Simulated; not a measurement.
This Cd₅HgO₆ structure is the end of a relaxation. The cell was found from a structure generator's guess, not taken from experiment.

Level of theory: DFT PBE, scalar-relativistic, plane waves, PAW. Cutoff 420 eV, Γ-centred mesh, Gaussian smearing, no spin polarisation.

```xyz
12
Lattice="2.3898 -7.2483 0.0000 2.3898 7.2483 0.0000 0.0000 0.0000 4.7757" Properties=species:S:1:pos:R:3 pbc="T T T"
Cd    2.3898   -4.8124    0.0000
Cd    2.3898    4.8124    0.0000
Cd    2.3898    0.0000    0.0000
Cd    2.3898    2.4101    2.3878
Cd    2.3898   -2.4101    2.3878
Hg    0.0000    0.0000    2.3878
O     2.3898    4.7593    2.3878
O     2.3898    0.0000    2.3878
O     2.3898   -4.7593    2.3878
O     2.3898   -2.3880    0.0000
O     0.0000    0.0000    0.0000
O     2.3898    2.3880    0.0000
```

Formation energies are uncorrected and refer to the elements' standard structures at the same level (O₂ as a molecule). The references include crystalline Hg.

Question: What space group does it have?

Answer: Cmmm (No. 65), with Cd and Hg ordered on rock salt sites. Conventional cell: a = 4.780 Å, b = 14.497 Å, c = 4.776 Å. Around Cd on a site of symmetry m2m lie 6 O at 2.39–2.44 Å; Cd on a site of symmetry mmm is surrounded by 6 O at 2.39 Å; Hg has 6 O at 2.39–2.49 Å; around O on a site of symmetry m2m lie 5 Cd at 2.35–2.39 Å and 1 Hg at 2.49 Å; 4 more sites not described.

Question: How far does it lie from the elements in energy?

Answer: −0.86 eV/atom. Whether it is stable depends on the other phases of the system, which aren't compared here.

Question: Is it a metal?

Answer: Yes, bands cross the Fermi level on the 8×8×8 mesh, though with few states there, as in a semimetal.

The last run used an 8×8×8 mesh for its 12-atom cell and Gaussian smearing of 0.10 eV. These runs have no spin–orbit coupling, which can matter for Hg. A later test with randomly moved atoms came back to the same energy, though modes that don't fit the test's cell weren't probed.

Wall-clock times with 12 atoms in the input, where recorded: PBE single point, 4.2 s; PBE cell relaxation, 52 s. They ran on 4 threads of Intel Xeon Platinum 8488C (Sapphire Rapids). Launch command: `dft run input.yaml --threads 4 --pin off --max-ram 8192MiB --backend cpu --events-out ev --progress --plain --runs-dir out`. Each time covers all that its run computed. The hosts were shared with other jobs. The program was a development build.
